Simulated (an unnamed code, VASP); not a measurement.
InGaN2 in VASP and in the unnamed code

```
CELL_PARAMETERS angstrom
3.28917 0.00000 0.00000
-1.64459 2.84851 0.00000
0.00000 0.00000 5.38975
ATOMIC_POSITIONS crystal
Ga 0.33333 0.66667 0.00096
In 0.66667 0.33333 0.50188
N 0.33333 0.66667 0.35069
N 0.66667 0.33333 0.89646
```

Change from the starting cell: hydrostatic strain -2.1%.

Alike in both runs: task single point; functional r2SCAN; k mesh 12 × 12 × 6; no spin polarisation.

|  | VASP | unnamed code |
| --- | --- | --- |
| version | VASP 6.6.1 | unnamed code |
| potentials or method | VASP PAW PBE potentials, release 64 (Ga_d, In_d, N) | plane waves, PAW |
| plane-wave cutoff (eV) | 520 | 500 |
| occupations | gaussian, width 0.01 eV | fixed |
| valence electrons in the cell | 36 | 36 |

The unnamed code gave:

| Item | Value |
| --- | --- |
| gap on the k mesh at the Fermi level (eV) | 0.91 |
| pressure (GPa) | 11.7 |
| largest component of the traceless stress (GPa) | 0.81 |
| rms of the force components (eV/Å) | 0.002 |

Task: What did VASP give for the same quantities?

Result: gap on the k mesh at the Fermi level (eV): 0.91; pressure (GPa): 12.5; largest component of the traceless stress (GPa): 0.82; rms of the force components (eV/Å): 0.017.

Atom by atom the forces differ by 0.016 eV/Å (rms over components).

Caveats: the PAW data sets were made with another functional, which shifts forces and pressure a little (VASP); spin-orbit coupling is left out, which moves the levels of the heavy elements.

Run times:

- unnamed code: 11 s of wall time on 4 threads (processor not recorded), started by `dft run input.yaml --threads 4 --pin off --max-ram 3686MiB --backend cpu --events-out ev --progress --plain --runs-dir out`.

Each run was timed once on a shared host, so it is rough. A time includes anything else that the run computed. The unnamed code was a development build.
